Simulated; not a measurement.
Formation energy of LaSe in the rocksalt structure

Level of theory: DFT, PBE with spin–orbit coupling, two-component spinors; plane waves to 420 eV with PAW datasets, 10×10×10 k-mesh, Gaussian smearing of 0.05 eV. The datasets are the program's generated set soft_2.

The start was a prototype's sites filled with these elements; the Crystallography Open Database holds the compound in this structure.

Symmetry: Fm-3m, No. 225, cubic system. Conventional cell: a = 6.106 Å, b = 6.106 Å, c = 6.106 Å, α = 90.00°, β = 90.00°, γ = 90.00°. La (site symmetry m-3m) has 6 Se at 3.05 Å as nearest neighbours. Se (site symmetry m-3m) is surrounded by 6 La at 3.05 Å. (Shells end 15 % past the nearest neighbour.)

The elements were computed in their standard states with the same datasets, cutoff and functional. Absolute energies hang on the potentials; compare differences alone.

Energy of the relaxed cell (2 atoms, smearing extrapolated to zero): -11728.636 eV. Elements, in eV/atom: La -6255.409, Se -5469.247.

Q: What is the formation energy?

A: [-11728.636 − (1 × -6255.409 + 1 × -5469.247)] / 2 = -1.99 eV/atom, or -192 kJ per mole of atoms.

The value is for 0 K, without zero-point energy. Uncorrected semilocal values for oxides, chalcogenides and halides often miss by tenths of an eV an atom. A negative value shows stability against the elements alone, not against other compounds or structures.

With 27 valence electrons in the calculation's cell and no magnetic order, the Kramers pairs of bands, two electrons each, can't all be full or empty: band theory demands a metal. (Only strong correlation, outside this picture, could make a Mott insulator of it.) A formal count (La³⁺, Se²⁻) leaves 1 electron a formula unit beyond the anions' closed shells. It goes into the bands above the anion p states, which fits the metal found.

Timing: a run of the calculation behind this (2 atoms in its input, 2 SCF iterations) needed 41 s of wall time on 4 threads of AMD EPYC (Zen 3), with a peak memory of 0.87 GiB. The command was `dft run input.yaml --threads 4 --pin off --max-ram 8192MiB --backend cpu --events-out ev --progress --plain --runs-dir out`. The host was shared with other jobs. The program was a development build.
